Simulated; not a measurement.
Electronic bands of the LaGa2 (1 0 0) slab, simulated with the program.

Miller indices refer to the conventional cell of P6/mmm (No. 191), a = 4.332 Å, b = 4.332 Å, c = 4.460 Å, α = 90.00°, β = 90.00°, γ = 120.00°.

The slab has 9 planes, was cut to end in Ga at the top (+c) and Ga at the bottom, and its atoms stand where a relaxation without spin-orbit coupling left them. Listed are levels within 1.2 eV of the Fermi level, the 22 nearest at most. Weights are Löwdin projections on the datasets' atomic orbitals, as shares of the full norm: they are low for levels that spill into the vacuum or into shells that a dataset lacks. Two planes next to each face count as outer, 4 of 9 in all, so a level spread evenly over the slab has a weight near 0.44.

```
CELL_PARAMETERS angstrom
4.33238 0.00000 0.00000
0.00000 4.46001 0.00000
0.00000 0.00000 25.00521
ATOMIC_POSITIONS crystal
Ga 0.00000 0.50000 0.29721
La 0.50000 0.00000 0.34593
Ga 0.00000 0.50000 0.39896
Ga 0.50000 0.50000 0.44948
La 0.00000 0.00000 0.50000
Ga 0.50000 0.50000 0.55052
Ga 0.00000 0.50000 0.60104
La 0.50000 0.00000 0.65407
Ga 0.00000 0.50000 0.70279
```

These are results of an electronic-structure code, DFT PBE, scalar-relativistic, plane waves, PAW, not measurements.

Plane waves to 420 eV, a k mesh through Γ of 8×8×1 on the computed 9-atom cell and Gaussian smearing (0.10 eV); no spin polarisation. The cell repeats along c with a dipole correction in the vacuum.

Launched as
```bash
dft run input.yaml --threads 4 --pin off --max-ram 10240MiB --backend cpu --events-out ev --progress --plain --runs-dir out
```

110 s on 4 threads of Intel(R) Xeon(R) Processor @ 2.70GHz (shared host), peak memory 2.4 GiB

Levels at X (0.500, 0.000), in eV from the Fermi level, with weights (averaged over levels within 1.5 meV, which needn't be degenerate by symmetry):
```json
{"level": "-0.617", "outer two planes of both faces": "0.64", "f orbitals": "0.00"}
{"level": "-0.591", "outer two planes of both faces": "0.08", "f orbitals": "0.01"}
{"level": "-0.468", "outer two planes of both faces": "0.74", "f orbitals": "0.01"}
{"level": "-0.221", "outer two planes of both faces": "0.50", "f orbitals": "0.12"}
{"level": "-0.119", "outer two planes of both faces": "0.62", "f orbitals": "0.11"}
{"level": "0.863", "outer two planes of both faces": "0.72", "f orbitals": "0.25"}
{"level": "0.889", "outer two planes of both faces": "0.54", "f orbitals": "0.28"}
{"level": "1.160", "outer two planes of both faces": "0.44", "f orbitals": "0.41"}
```

Levels at Γ (0.000, 0.000), in eV from the Fermi level, with weights (averaged over levels within 1.5 meV, which needn't be degenerate by symmetry):
```
 level  outer two planes of both faces  f orbitals
-0.701                            0.12        0.08
-0.619                            0.18        0.02
-0.586                            0.62        0.00
-0.583                            0.16        0.03
-0.345                            0.36        0.01
-0.256                            0.26        0.09
-0.022                            0.56        0.00
 0.022                            0.90        0.01
 1.016                            0.92        0.45
 1.035                            0.96        0.41
```

Levels at Y (0.000, 0.500), in eV from the Fermi level, with weights (averaged over levels within 1.5 meV, which needn't be degenerate by symmetry):
| level | outer two planes of both faces | f orbitals |
| --- | --- | --- |
| -0.787 | 0.48 | 0.03 |
| -0.183 | 0.50 | 0.03 |
| 0.342 | 0.42 | 0.12 |
| 0.421 | 0.56 | 0.26 |
| 0.423 | 0.68 | 0.04 |
| 1.058 | 0.76 | 0.39 |
| 1.144 | 0.74 | 0.55 |

Levels at S (0.500, 0.500), in eV from the Fermi level, with weights (averaged over levels within 1.5 meV, which needn't be degenerate by symmetry):
```
 level  outer two planes of both faces  f orbitals
-1.011                            0.18        0.00
-0.676                            0.18        0.01
-0.548                            0.60        0.01
-0.412                            0.58        0.03
-0.395                            0.54        0.04
-0.341                            0.96        0.00
-0.339                            0.94        0.00
-0.216                            0.90        0.00
-0.152                            0.70        0.01
```

Bands cross the Fermi level. 16 of the listed levels have a weight of 0.6 or more on the outer planes; the nearest to the Fermi level is at 0.02 eV at Γ. The work function of the top face is 4.46 eV. In a slab this thin the states of the two faces can couple and split. Spin-orbit coupling is left out, which matters for the bands of heavy elements. Empty f levels come out too low without a Hubbard U and can form the conduction band's edge or flat bands above it. The AlB2 structure is a prototype's; whether LaGa2 takes it wasn't checked.
